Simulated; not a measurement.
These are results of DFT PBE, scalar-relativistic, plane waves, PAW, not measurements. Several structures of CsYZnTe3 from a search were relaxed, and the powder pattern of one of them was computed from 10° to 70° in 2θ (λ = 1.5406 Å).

Cu Kα1 powder pattern (kinematic, no thermal factors).
2θ (°) (relative intensity): 13.82 (29), 21.21 (14), 21.40 (4), 23.92 (63), 25.40 (62), 25.56 (3), 27.73 (37), 27.84 (100), 30.31 (56), 32.05 (2), 33.45 (93), 35.05 (4), 35.27 (8), 35.38 (2), 37.03 (40), 38.86 (5), 41.44 (35), 41.62 (47), 42.31 (2), 42.96 (2), 43.20 (27), 43.59 (29), 45.57 (2), 45.95 (3), 47.80 (11), 48.48 (6), 48.97 (3), 49.18 (7), 51.13 (18), 52.18 (30), 52.52 (34), 52.93 (25), 54.05 (1), 56.79 (1), 57.12 (2), 57.27 (4), 57.53 (13), 58.79 (12), 59.49 (10), 62.02 (1), 62.37 (1), 62.87 (1), 63.05 (17), 63.19 (8), 64.89 (1), 66.41 (11), 66.67 (8), 66.93 (14), 67.03 (1), 68.74 (3), 68.82 (2)

Task: Which structure gives it?
A.

```
Cs Y Zn Te
1.0
     7.94305    0.00000    0.00000
    -3.97152    6.87888    0.00000
     0.00000    0.00000    3.95032
Cs Y Zn Te
1 1 1 3
Cartesian
  0.0000 0.0000 0.0000
  0.0000 4.5859 0.0000
  3.9715 2.2930 0.0000
  5.8847 3.3975 1.9752
  2.0584 3.3975 1.9752
  3.9715 0.0838 1.9752
```

B.

```
Cs Y Zn Te
1.0
     4.19397    2.42139    3.97355
    -4.19397    2.42139    3.97355
     0.00000   -4.84278    3.97355
Cs Y Zn Te
1 1 1 3
Direct
  0.02537 0.02537 0.02537
  0.60700 0.60700 0.60700
  0.34736 0.34736 0.34736
  0.09042 0.58993 0.58993
  0.58993 0.09042 0.58993
  0.58993 0.58993 0.09042
```

C.

```
Cs Y Zn Te
1.0
     4.14917    0.00000    0.00000
     0.00000    6.40308    0.00000
     0.00000    0.00000    8.37073
Cs Y Zn Te
1 1 1 3
Cartesian
  0.0000 3.2015 4.1854
  2.0746 0.0000 0.0000
  2.0746 0.0000 4.1854
  0.0000 0.0000 6.0918
  0.0000 0.0000 2.2789
  2.0746 3.2015 0.0000
```

Result: C. Its strongest line, at 2θ = 27.84°, has d = λ/(2 sin θ) = 3.202 Å and is the (0 2 0) reflection of the conventional Pmmm cell with a = 4.149 Å, b = 6.403 Å, c = 8.371 Å. The others have their strongest lines at 28.8° (R3m); 31.9° (P-6m2). In energy it lies 204 meV/atom above the lowest of those shown.

These are computed cells and needn't be stable.

Timing: 3 of the runs behind this (PBE cell relaxation; inputs of 6 atoms) took 2.6 to 5.8 min of wall time each, on one thread of Intel Xeon at 2.7 GHz. Launch command: `dft run input.yaml --threads 1 --pin off --max-ram 2560MiB --backend cpu --events-out ev --progress --plain --runs-dir out`. The hosts were shared, so the times are rough. The program was a development build.
